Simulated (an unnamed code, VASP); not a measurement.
HfN: VASP beside the unnamed code

```
Hf N
1.0
     3.12165    0.00000    0.00000
     0.00000    3.12165    0.00000
     0.00000    0.00000    3.12165
Hf N
1 1
Direct
  0.00000 0.00000 0.00000
  0.50000 0.50000 0.50000
```

Alike in both runs: task relaxation of cell and atoms; functional PBE; k mesh 6 × 6 × 6; occupations gaussian, width 0.1 eV; no spin polarisation.

```csv
,VASP,unnamed code
version,VASP 6.6.1,unnamed code
potentials or method,"VASP PAW PBE potentials, release 64 (Hf_pv, N)","scalar-relativistic, plane waves, PAW"
plane-wave cutoff (eV),600,420
valence electrons in the cell,15,31
```

```tsv
	VASP	unnamed code	unnamed code less VASP
gap on the k mesh at the Fermi level, each at its own relaxed structure (eV)	none	none	-
relaxed volume (Å³/atom)	11.15	11.30	+0.153
relaxed cell length with the largest relative difference (Å)	2.815	2.828	+0.0128
energy change over the relaxation (meV/atom)	-623	-578	+45.8
```

A gap of «none» marks a metal or a gap that the smearing closes. The two sets of potentials don't hold the same shells in valence.

Caveats: the volume moved by over 15 % (VASP). Spin-orbit coupling is left out, which matters for the levels of Hf.

Cost of the runs:

|  | VASP | unnamed code |
| --- | --- | --- |
| wall time | not given | 4 s |
| run on | 1 core | 1 thread |
| processor | AMD EPYC 9R45 (Zen 5) | Intel Xeon 6975P-C (Granite Rapids) |
| launch command | `mpirun -np 1 vasp_std > vasp.out` | `dft run input.yaml --threads 1 --pin off --max-ram 2048MiB --backend cpu --events-out ev --progress --plain --runs-dir out` |

Each run was timed once on a host shared with other jobs, which can slow it. The unnamed code's time covers its whole relaxation, of 8 steps. The unnamed code was a development build. These times show the scale of the cost.
